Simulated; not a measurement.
Structures of BaTl₂: which is lowest?

Plane-wave DFT with scalar-relativistic PAW potentials, cutoff 420 eV, Γ-centred meshes chosen by cell and gap, Gaussian smearing with energies taken to zero width. Every cell was relaxed (cell and atoms) in a run of its own, within the symmetry of its start. Functional: PBE.

Relaxed structures (starts from databases or built by putting these elements on another compound's sites):
A. P4/nmm, 6 atoms in the computed cell, a = 5.195 Å, c = 8.288 Å; sites (symmetry × multiplicity) Ba 4mm × 2, Tl -4m2 × 2 + 4mm × 2; start: built
B. P6/mmm, 3 atoms in the computed cell, a = 5.517 Å, c = 4.071 Å; sites (symmetry × multiplicity) Ba 6/mmm × 1, Tl -6m2 × 2; start: built
C. Fd-3m, 6 atoms in the computed cell, a = 9.416 Å; sites (symmetry × multiplicity) Ba -43m × 8, Tl .-3m × 16; start: built

Task: Rank them by energy. Could pressure change the order?

Result:
| structure | group | E − E(lowest) (meV/atom) | V (Å³/atom) | gap on mesh (eV) |
| --- | --- | --- | --- | --- |
| A | P4/nmm | 0.0 | 37.29 | 0.00 |
| C | Fd-3m | 38 | 34.78 | 0.00 |
| B | P6/mmm | 40 | 35.77 | 0.00 |

A is lowest, 38 meV/atom under C. C is denser by 2.51 Å³/atom, so pressure favours it: ΔE/ΔV, with ΔE in eV and 1 eV/Å³ = 160.2 GPa, gives about 2.5 GPa for equal enthalpy if both cells were rigid, a rough figure since the two compress differently. Other structures may lie lower than all of these, and vibrations aren't counted.

Spin-orbit coupling is left out, which matters for the bands of heavy elements. For Tl, Pb and Bi spin-orbit coupling shifts energies too.

Timing: 3 timed runs behind this (PBE cell relaxation; inputs of 3 to 6 atoms) took 52 s to 4.3 min of wall time each, on one thread of Arm Neoverse V1 or Intel Xeon 6975P-C (Granite Rapids). Launch command: `dft run input.yaml --threads 1 --pin off --max-ram 2560MiB --backend cpu --events-out ev --progress --plain --runs-dir out`. The hosts were shared, and the program was a development build.
